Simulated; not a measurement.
**HgPS, a known structure type with other elements, at an estimated volume**

```xyz
6
Lattice="0.0248 0.0150 5.0690 3.7802 -0.0339 0.0180 1.8192 6.2358 -2.5066" Properties=species:S:1:pos:R:3 pbc="T T T"
Hg    3.9370    1.4789    2.4873
Hg    1.4561    4.5001   -0.0831
P     3.2515    6.1394   -0.6790
P     1.7180    0.1512    3.8289
S     3.7255    2.8101    0.0308
S     1.8953    3.6401    2.3734
```

Level: PBE, no spin polarisation; 420 eV; 4×5×3 (shifted by 0, 0.5, 0 steps) mesh; cold occupations (width 0.1534 eV); the program, fixed geometry.

(1) Is it stable against the elements?

(2) Where is the largest force?

(3) Is the cell too large or too small?

(4) What happens at the Fermi level?

(5) Which element gives electrons and which takes them?

Origin: a known structure type with other elements, at an estimated volume, so it need not be a known compound. Caveats: many states at the Fermi level without spin polarisation, so a magnetic state may lie lower; the k mesh is coarse if the cell is a metal; atoms or cell far from equilibrium; wide smearing.

## Answers

(1) 0.89 eV an atom against the elements' usual phases (free molecules for gases, crystals otherwise, with no correction for O₂ or N₂), so at this geometry it isn't bound against them. Relaxing would lower it.

(2) The largest is on Hg1: 7.02 eV/Å, components (-3.72, 5.89, 0.86). It makes 168° with the line to a nearest neighbour, P3 at 2.15 Å, pointing away from it.

(3) The pressure is 16.6 GPa (compression positive), so with the atoms held at these fractions the cell would first expand; the forces are large, so a full relaxation may end otherwise. The principal stresses 8.6, 16.9, 24.4 GPa differ, so its shape would change too.

(4) It is a metal, with about 3.2 states/eV a cell as the mean within 0.25 eV of the Fermi level, mostly S p (55 %) and P p (32 %).

(5) Bader charges in e: Hg +0.28 to +0.41, P +0.04 to +0.12, S -0.46 to -0.40. In the mean Hg gives up most and S takes most.

Time and hardware: the run behind this (6 atoms in its input) took 75 s on one thread (processor not recorded). The program was a development build.
